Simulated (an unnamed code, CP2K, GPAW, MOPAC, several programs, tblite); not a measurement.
**What each method gives for SiS₂ (CdI2 type)**

SiS₂ (CdI2 type), relaxed with r2SCAN+rVV10 in the unnamed code, was computed with several methods. The symmetry is P-3m1 (No. 164, trigonal); conventional cell a = 3.281 Å, c = 5.893 Å, 18.31 Å³ an atom. Si has 6 S at 2.31 Å; S has 3 Si at 2.31 Å. Spin-unpolarised throughout. Whether this structure exists isn't addressed.

```yaml
crystal:
  lattice:
    - [3.28114, 0.00000, 0.00000]
    - [-1.64057, 2.84155, 0.00000]
    - [0.00000, 0.00000, 5.89254]
  atoms:
    - { symbol: Si, position: [0.00000, 0.00000, 0.00000] }
    - { symbol: S, position: [0.33333, 0.66667, 0.22289] }
    - { symbol: S, position: [0.66667, 0.33333, 0.77711] }
```

Gaps and times are for a single point on this cell; volume and bulk modulus come from each method's own relaxation or energy curve at fixed shape, which is too stiff where a cell has free coordinates or axes. Times are rough, from shared hosts (Arm Neoverse N1), and each method has its own mesh and cell size. A double dagger marks a value from a curve with shape and coordinates held. PM6 (MOPAC), PM7 (MOPAC), GFN1-xTB (tblite), GFN2-xTB (tblite) treat a cluster of cells at its zone centre, which samples few k points: where these miss a band edge, the gap comes out too large for that reason alone. Gaps from k meshes are read at a limited set of points (mesh, symmetry points, PBE's band edges), so each method's own least gap may be somewhat smaller. xTB and the PM methods were fitted mostly to molecules, and can miss a solid's gap by electronvolts. Minimal bases can be far off for gaps. Curves at held shape can't give the bulk modulus of a layered or molecular crystal, so none is listed. GLLB-SC's gap includes the derivative discontinuity. d marks a direct gap, i an indirect one (no mark: not told apart), a dash a value that wasn't computed or didn't pass its checks.

| method | kind | gap (eV) | own volume (Å³/atom) | bulk modulus (GPa) | atoms computed | processor time |
| --- | --- | --- | --- | --- | --- | --- |
| light PBE (260 eV and a coarse mesh) | light plane-wave | 1.37 i | 18.82‡ | – | 3 | 1.2 s |
| GFN1-xTB (tblite) | tight binding | 4.79 | 18.43‡ | – | 54 | – |
| PBE | semilocal | 1.37 i | – | – | 3 | 5.6 s |
| GFN2-xTB (tblite) | tight binding | 3.16 | 18.11‡ | – | 54 | – |
| PBE/SZV (CP2K) | small basis | 2.95 i | – | – | 3 | – |
| PBE/single zeta (GPAW) | small basis | 1.75 i | – | – | 3 | – |
| r2SCAN | semilocal | 1.73 i | – | – | 3 | 16 s |
| PBE/DZVP (CP2K) | small basis | 1.40 i | 18.73‡ | – | 3 | – |
| GLLB-SC (GPAW) | model potential | 2.57 | – | – | 3 | – |
| PM7 (MOPAC) | semi-empirical | 5.40 | 18.88‡ | – | 54 | – |
| PM6 (MOPAC) | semi-empirical | 5.50 | – | – | 54 | – |

Against r2SCAN (1.73 eV) and with closed or daggered gaps left aside, the nearest gap at the points sampled is that of PBE/single zeta (GPAW) (+0.02 eV) and the farthest that of PM6 (MOPAC) (+3.77 eV). r2SCAN is only a yardstick of convenience: semilocal gaps usually lie below measured ones, which GLLB-SC and hybrids aim to mend.
